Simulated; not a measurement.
YSi2Pt2, a known structure type with other elements, at an estimated volume

```yaml
crystal:
  lattice:
    - [4.08785, 0.00000, 0.00000]
    - [0.00000, 4.08785, 0.00000]
    - [0.00000, 0.00000, 9.75784]
  atoms:
    - { symbol: Pt, position: [0.75000, 0.25000, 0.00000] }
    - { symbol: Pt, position: [0.25000, 0.75000, 0.00000] }
    - { symbol: Pt, position: [0.25000, 0.25000, 0.62600] }
    - { symbol: Pt, position: [0.75000, 0.75000, 0.37400] }
    - { symbol: Y, position: [0.25000, 0.25000, 0.25200] }
    - { symbol: Y, position: [0.75000, 0.75000, 0.74800] }
    - { symbol: Si, position: [0.75000, 0.25000, 0.50000] }
    - { symbol: Si, position: [0.25000, 0.75000, 0.50000] }
    - { symbol: Si, position: [0.25000, 0.25000, 0.86700] }
    - { symbol: Si, position: [0.75000, 0.75000, 0.13300] }
```

Method: PBE, no spin polarisation; PAW, plane waves to 420 eV, 6×6×3 Γ-centred mesh, methfessel-paxton occupations (width 0.0476 eV), atoms fixed.

Is it stable against the elements?

-1.05 eV an atom against the elements' usual phases (free molecules for gases, crystals otherwise, with no correction for O₂ or N₂), so it is bound against them; other compounds may still compete. Relaxing would lower it.

Is there a gap?

It is a metal, with about 5 states/eV a cell as the mean within 0.25 eV of the Fermi level, mostly Y d (31 %), Pt d (30 %) and Si p (27 %).

Where is the largest force?

The largest is on Si9 (and as large on other atoms): 0.69 eV/Å, components (0.00, 0.00, -0.69). It makes 0° with the line to a nearest neighbour, Pt3 at 2.35 Å, pointing towards it.

Is the cell too large or too small?

The pressure is 12.0 GPa (compression positive), so with the atoms held at these fractions the cell would first expand.

Origin: a known structure type with other elements, at an estimated volume, so it need not be a known compound.

The run behind this (10 atoms in its input) needed 38 s on one thread (processor not recorded). The program was a development build.
